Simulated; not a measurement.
The elements of this relaxed trial crystal are hidden behind letters.

```
lattice vectors (Å)
   4.4199    0.0000    0.0000
   0.0000    4.4199    0.0000
   0.0000    0.0000   12.4648
fractional positions
X 0.0000 0.0000 0.0000
Z 0.5000 0.5000 0.7514
Z 0.0000 0.0000 0.5000
Z 0.5000 0.5000 0.2486
Q 0.5000 0.0000 0.8774
Q 0.0000 0.5000 0.6257
Q 0.5000 0.0000 0.3743
Q 0.0000 0.5000 0.1226
```

Computed with an electronic-structure code, DFT PBE, scalar-relativistic, plane waves, PAW. The final run on the 8-atom cell used 420 eV, a Γ-centred 8×8×4 mesh, 0.10 eV smearing and no spin polarisation.

```
Space group                              : P-4m2 (No. 115)
Conventional cell                        : a = 4.420 Å, c = 12.465 Å
Volume per atom                          : 30.44 Å³
Density                                  : 7.02 g/cm³
Energy over the elements                 : −0.32 eV/atom
Gap on the 8×8×4 mesh of the 8-atom cell : 0 eV (the bands meet within 0.015 eV)
```

Energies are uncorrected and count from the elements' standard states at the same level.

Problem. X is a d-block element of period 5, Z is a d-block element of period 6 and Q is a p-block element of period 4. Which elements are they?

Solution. X = Cd, Z = Hg, Q = Se, so the formula is CdHg3Se4. Density times volume gives a mean mass of 7.02 × 30.44/1.6605 = 128.7 u per atom, and this set has 128.8 u. Around Cd lie 4 Se at 2.69 Å; Hg on a site of symmetry 2mm is surrounded by 4 Se at 2.71 Å; Se on its first site is surrounded by 2 Cd at 2.69 Å and 2 Hg at 2.71 Å; 2 more sites not described. Other sets within the hints have nearly the same mass, so mass alone doesn't settle it; this one was computed.

Spin–orbit coupling, which can matter for Hg, is left out. A later test with randomly moved atoms came back to the same energy, though modes that don't fit the test's cell weren't probed.

Wall times with 8 atoms in the input, where recorded: PBE single point, 7.3 s; PBE cell relaxation (2 runs), 42 s to 3.8 min each. They ran on one thread of Intel Xeon 6975P-C (Granite Rapids). Launch command: `dft run input.yaml --threads 1 --pin off --max-ram 2560MiB --backend cpu --events-out ev --progress --plain --runs-dir out`. Each time covers all that its run computed. The hosts were shared with other jobs. The program was a development build.
